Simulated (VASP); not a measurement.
# Settings for MnO: spin and orbital moments with spin-orbit coupling

MnO, Fm-3m (no. 225), 4 atoms in the cell. LDA, DFT+U, spin-orbit coupling; PAW potentials Mn_pv, O (LDA set). VASP 6.6.1.

Wanted: orbital moments along the spin within 0.02 muB; sizes of the spin moments within 0.02 muB.

U: 6 eV on Mn d; LDAUTYPE: 2.

POSCAR:
```
MnO
1.0
    0.0000000000      2.2239077028      2.2239077028
    2.2239077028      0.0000000000      2.2239077028
    4.4478154056      2.2239077028     -2.2239077028
Mn O
2 2
Direct
    0.0000000000      0.0000000000      0.0000000000
    0.5000000000      0.0000000000      0.5000000000
    0.7500000000      0.5000000000      0.2500000000
    0.2500000000      0.5000000000      0.7500000000
```

The series start from Symmetry (ISYM): -1; Density mixing: linear for magnets; Electronic algorithm: Normal; LMAXMIX: 4; Cutoff (eV): 400; Smearing width (eV): 0.05; k-point spacing (1/Å): 0.45. Each series keeps the choices made before it, and each single choice may use up half of a tolerance.

## Symmetry (ISYM)

| Symmetry (ISYM) | Orbital moments along the spin, largest deviation (muB) | Sizes of the spin moments, largest deviation (muB) | SCF iterations | Time (s) |
|---|---|---|---|---|
| -1 | 0.000 | 0.000 | 18 | 176 |
| 2 | 0.000 | 0.000 | 18 | 61 |

## Density mixing

| Density mixing | Orbital moments along the spin, largest deviation (muB) | Sizes of the spin moments, largest deviation (muB) | SCF iterations | Time (s) |
|---|---|---|---|---|
| linear for magnets | 0.000 | 0.000 | 18 | 61 |
| default | 0.000 | 0.000 | 16 | 50 |
| AMIX 0.2, AMIX_MAG 0.8 | 0.000 | 0.000 | 16 | 71 |

## Electronic algorithm

| Electronic algorithm | Orbital moments along the spin, largest deviation (muB) | Sizes of the spin moments, largest deviation (muB) | SCF iterations | Time (s) |
|---|---|---|---|---|
| Normal | 0.000 | 0.000 | 18 | 61 |
| Fast | 0.000 | 0.000 | 15 | 47 |
| All | 0.000 | 0.000 | 22 | 69 |

## Cutoff (eV)

| Cutoff (eV) | Orbital moments along the spin, largest deviation (muB) | Sizes of the spin moments, largest deviation (muB) | SCF iterations | Time (s) |
|---|---|---|---|---|
| 300 | 0.000 | 0.004 | 17 | 37 |
| 350 | 0.000 | 0.003 | 18 | 37 |
| 400 | 0.000 | 0.002 | 18 | 61 |
| 450 | 0.000 | 0.002 | 18 | 56 |
| 520 | 0.000 | 0.002 | 18 | 58 |
| 600 (reference) | 0.000 | 0.000 | 18 | 118 |

## Smearing width (eV)

| Smearing width (eV) | Orbital moments along the spin, largest deviation (muB) | Sizes of the spin moments, largest deviation (muB) | SCF iterations | Time (s) |
|---|---|---|---|---|
| 0.2 | 0.000 | 0.000 | 17 | 38 |
| 0.1 | 0.000 | 0.000 | 17 | 39 |
| 0.05 | 0.000 | 0.000 | 17 | 37 |
| 0.02 (reference) | 0.000 | 0.000 | 17 | 36 |

These runs use the 6 × 6 × 3 mesh, and narrower widths need denser meshes.

## k-point spacing (1/Å)

| k-point spacing (1/Å) | Orbital moments along the spin, largest deviation (muB) | Sizes of the spin moments, largest deviation (muB) | SCF iterations | Time (s) |
|---|---|---|---|---|
| 0.6 | 0.000 | 0.000 | 17 | 20 |
| 0.45 | 0.000 | 0.000 | 17 | 38 |
| 0.35 | 0.000 | 0.000 | 17 | 71 |
| 0.28 | 0.000 | 0.000 | 17 | 169 |
| 0.22 (reference) | 0.000 | 0.000 | 17 | 314 |

## Question

The rows run from the loosest to the tightest (no order: symmetry, density mixing, electronic algorithm). For each series: choose the loosest value from which every tighter one stays within half of the tolerance; where there is no order, keep the first row unless others stay within half of the tolerance and take at least 30 % less time, and then take the fastest.

## Answer

- Symmetry (ISYM): 2
- Density mixing: linear for magnets
- Electronic algorithm: Normal
- Cutoff (eV): 300
- Smearing width (eV): 0.2
- k-point spacing (1/Å): 0.6

## All choices together

| Input | Orbital moments along the spin, largest deviation (muB) | Sizes of the spin moments, largest deviation (muB) | Time (s) |
|---|---|---|---|
| chosen settings | 0.000 | 0.004 | 20 |
| reference settings throughout | 0.000 | 0.000 | 1887 |

The tolerance is met.

Values of the reference run: Orbital moments along the spin: 0, 0, 0, 0 μB; Sizes of the spin moments: 4.612, 4.612, 0, 0 μB.

## The input

INCAR:
```
SYSTEM = MnO
  PREC = Accurate
  ENCUT = 300
  EDIFF = 1E-7
  NELM = 200
  ALGO = Normal
  ISMEAR = 0
  SIGMA = 0.2
  LREAL = .FALSE.
  LASPH = .TRUE.
  LMAXMIX = 4
  LORBIT = 11
  LWAVE = .FALSE.
  LCHARG = .FALSE.
  GGA = CA
  VOSKOWN = 1
  GGA_COMPAT = .FALSE.
  ISYM = 2
  LSORBIT = .TRUE.
  LORBMOM = .TRUE.
  MAGMOM = 3.536 3.536 0 -3.536 -3.536 0 0 0 0 0 0 0
  NBANDS = 58
  AMIX = 0.2
  BMIX = 1E-4
  AMIX_MAG = 0.8
  BMIX_MAG = 1E-4
  LDAU = .TRUE.
  LDAUTYPE = 2
  LDAUL = 2 -1
  LDAUU = 6 0
  LDAUJ = 0 0
  LDAUPRINT = 1
```

KPOINTS:
```
Automatic mesh
0
Gamma
  4 5 3
  0 0 0
```

Commands:
```
cat potpaw_LDA.64/Mn_pv/POTCAR potpaw_LDA.64/O/POTCAR > POTCAR
mpirun -np 8 vasp_ncl > vasp.out
```

The chosen input took VASP 6.6.1 20 s on 8 cores (Intel Xeon Platinum 8259CL @ 2.50GHz (Skylake/Cascade Lake)), a shared host.
